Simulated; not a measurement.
The calculation used an electronic-structure code, DFT PBE, scalar-relativistic, plane waves, PAW. All cells share a 420 eV cutoff and Γ-centred k meshes spaced at most about 0.3 Å⁻¹ (about 0.25 or finer for metals, 2π included). No spin polarisation.

These are static total energies at zero pressure.

Question: Order these relaxed structures of Pd₂PtS₃ by energy, lowest first, with the energy over the lowest of them.
A.

```
CELL_PARAMETERS angstrom
6.31420 0.00000 0.00000
-3.15710 5.46826 0.00000
0.00000 0.00000 3.26120
ATOMIC_POSITIONS crystal
Pd 0.33333 0.66667 0.50000
Pd 0.66667 0.33333 0.50000
Pt 0.00000 0.00000 0.50000
S 0.00000 0.50000 0.00000
S 0.50000 0.00000 0.00000
S 0.50000 0.50000 0.00000
```

B.

```
CELL_PARAMETERS angstrom
3.38799 1.95606 2.92051
-3.38799 1.95606 2.92051
0.00000 -3.91211 2.92051
ATOMIC_POSITIONS crystal
Pd 0.67112 0.67112 0.67112
Pd 0.32888 0.32888 0.32888
Pt 0.00000 0.00000 0.00000
S 0.00000 0.50000 0.00000
S 0.50000 0.00000 0.00000
S 0.00000 0.00000 0.50000
```

C.

```
CELL_PARAMETERS angstrom
4.89058 0.00000 0.00000
-2.44529 4.23537 0.00000
0.00000 0.00000 4.67770
ATOMIC_POSITIONS crystal
Pd 0.33333 0.66667 0.50000
Pd 0.66667 0.33333 0.50000
Pt 0.00000 0.00000 0.50000
S 0.33333 0.66667 0.00000
S 0.66667 0.33333 0.00000
S 0.00000 0.00000 0.00000
```

D.

```
CELL_PARAMETERS angstrom
-2.40225 2.40225 4.61572
2.40225 -2.40225 4.61572
2.40225 2.40225 -4.61572
ATOMIC_POSITIONS crystal
Pd 0.75000 0.25000 0.50000
Pd 0.25000 0.75000 0.50000
Pt 0.50000 0.50000 0.00000
S 0.50000 0.00000 0.50000
S 0.00000 0.50000 0.50000
S 0.00000 0.00000 0.00000
```

Answer: C (0 meV/atom), D (10 meV/atom), B (65 meV/atom), A (443 meV/atom). Forms: C P6/mmm; D I4/mmm; B R-3m; A P6/mmm. Counting S atoms around Pd and Pt (those within 1.25 times the shortest such distance or 1.15 times the sum of covalent radii; the shortest distance is added where it exceeds 1.18 times the sum of covalent radii): C has Pd 2, Pt 2; D has Pd 2, Pt 4; B has Pd 3, Pt 6; A has Pd 6, Pt 12 from 3.6 Å. D holds S–S nets (shortest 2.40 Å) (bonds between like non-metal atoms; other contacts aren't counted). All come from invented guesses. The lowest form computed isn't among them: it has Pd and Pt ordered on caesium chloride sites, space group P4/mmm (No. 123), 15.1 Å³/atom and lies 42 meV/atom below the best shown. Even the lowest of the cells shown lies +0.23 eV/atom against the elements.

For metals, differences of a few meV/atom aren't resolved. These runs have no spin–orbit coupling, which can matter for Pt. Cells relaxed within their symmetry can be saddle points. Some structure types and database cells were kept out of the candidates from the start, so a known form may be missing.
